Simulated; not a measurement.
The system is TiSe.

```xyz
4
Lattice="0.0000 3.4034 3.4034 3.4034 0.0000 3.4034 3.4034 3.4034 0.0000" Properties=species:S:1:pos:R:3 pbc="T T T"
Ti    0.0000    0.0000    0.0000
Ti    3.4034    3.4034    3.4034
Se    1.7017    1.7017    1.7017
Se    5.1051    5.1051    5.1051
```

The cell comes from a database or a generator and needn't be the stable form of this composition.

The cell isn't the ideal one: another cell of the same crystal, with 4 atoms.

Base run:

- Program: an electronic-structure code
- Functional: PBE
- Potentials or basis: built-in PAW
- Cutoff: 420 eV (not typed: the program's choice for these potentials)
- k mesh: 5 × 5 × 5
- Occupations: gaussian, width 0.05 eV
- Spin: collinear spin, ferrimagnetic start
- Starting moments: [1.0, -0.5, 0.0, 0.0] μB

Its results: band gap on the k mesh 0.35 eV; pressure -11.8 GPa; net moment 0.00 μB per cell; site moments Ti +1.07, -1.07; Se +0.00 μB.

**Question.** The run is repeated on the same cell with these changes: functional from PBE to PBEsol; hubbard terms from none to Ti d U = 4 eV; hubbard projectors from none to ortho-atomic (the default). What comes out?

**Answer.** Band gap on the k mesh 1.62 eV; pressure -3.4 GPa; net moment 0.00 μB per cell; site moments Ti +1.67, -1.67; Se -0.00 μB.

Several settings changed at once, so the effect can't be laid on one alone.

Caveats: odd divisions of the mesh miss points on the zone boundary, where band edges often lie, so the gap on the mesh can be too wide; the magnetic or orbital state may not be the lowest (some runs); the PAW data sets come from PBE, with cores solved anew for the run's functional, which leaves a small shift of forces and pressure (some runs).

A k mesh can miss the band edges.

Wall time of the runs with 4 atoms in the input: PBE single point, 6.2 s; PBEsol+U single point, 9.4 s. They ran on 2 threads of Intel Xeon at 2.7 GHz. Launch command: `dft run input.yaml --threads 2 --pin off --max-ram 5632MiB --backend cpu --events-out ev --progress --plain --runs-dir out`. Each time covers all that its run computed. The hosts were shared, so the times are rough. The program was a development build.
